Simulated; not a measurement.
Ge₂Rh₃Se₂: reading a single point

```
CELL_PARAMETERS angstrom
5.27958 3.83190 -0.00941
5.27456 -3.82502 -0.00156
-0.05603 -3.82284 -5.52486
ATOMIC_POSITIONS crystal
Se 0.49965 0.73034 0.18193
Se 0.05108 0.68788 0.80465
Se 0.49079 0.24631 0.80947
Se 0.91673 0.32034 0.17714
Rh 0.00546 0.01100 0.49968
Rh 0.51584 0.50931 0.49800
Ge 0.52887 0.21180 0.30414
Ge 0.48051 0.77763 0.68464
Rh 0.22841 0.02248 0.21600
Ge 0.77390 0.97966 0.78210
Rh 0.99752 0.25006 0.73163
Ge 0.02012 0.75475 0.26967
Rh 0.77438 0.73203 0.49809
Rh 0.22653 0.28209 0.49952
```

Method: r2SCAN, collinear spin; PAW, plane waves to 500 eV, 4×4×3 (shifted by 0.5, 0.5, 0 steps) mesh, fermi-dirac occupations (width 0.1 eV), atoms fixed.

The state carries no moments; the state need not be the lowest.

Problem. What is the formation energy?

Solution. 0.43 eV an atom against the elements' usual phases (free molecules for gases, crystals otherwise, with no correction for O₂ or N₂), so at this geometry it isn't bound against them. Relaxing would lower it.

Problem. What do density and ELF say about some of the short contacts?

Solution. Se–Rh at 2.08 Å: least valence density 1.09 e/Å³ and ELF 0.48 there. Se–Ge at 2.10 Å: least valence density 0.88 e/Å³ and ELF 0.59 there. Ge–Rh at 2.46 Å: least valence density 0.48 e/Å³ and ELF 0.41 there. These are pseudo-fields; inside the PAW spheres they differ from the all-electron ones.

Problem. Where is the largest force?

Solution. The largest is on Se2: 10.24 eV/Å, components (1.66, 6.49, -7.75). It makes 137° with the line to a nearest neighbour, Rh13 at 2.08 Å, pointing away from it.

Problem. Is the cell too large or too small?

Solution. The pressure is 35.2 GPa (compression positive), so with the atoms held at these fractions the cell would first expand; the forces are large, so a full relaxation may end otherwise. The principal stresses 28.7, 32.0, 44.8 GPa differ, so its shape would change too.

Problem. Metal or insulator?

Solution. It is a metal, with about 10 states/eV a cell as the mean within 0.25 eV of the Fermi level, mostly Rh d (61 %), Se p (16 %) and Ge p (14 %).

Origin: a cell with a point defect, so it need not be a known compound. Caveats: the k mesh is coarse if the cell is a metal; atoms or cell far from equilibrium.

The run behind this (14 atoms in its input) took 5.7 min on 2 threads of Arm Neoverse V2. Command: `dft run input.yaml --threads 2 --pin off --max-ram 5120MiB --backend cpu --events-out ev --progress --plain --runs-dir out`. The host was shared with other jobs. The program was a development build.
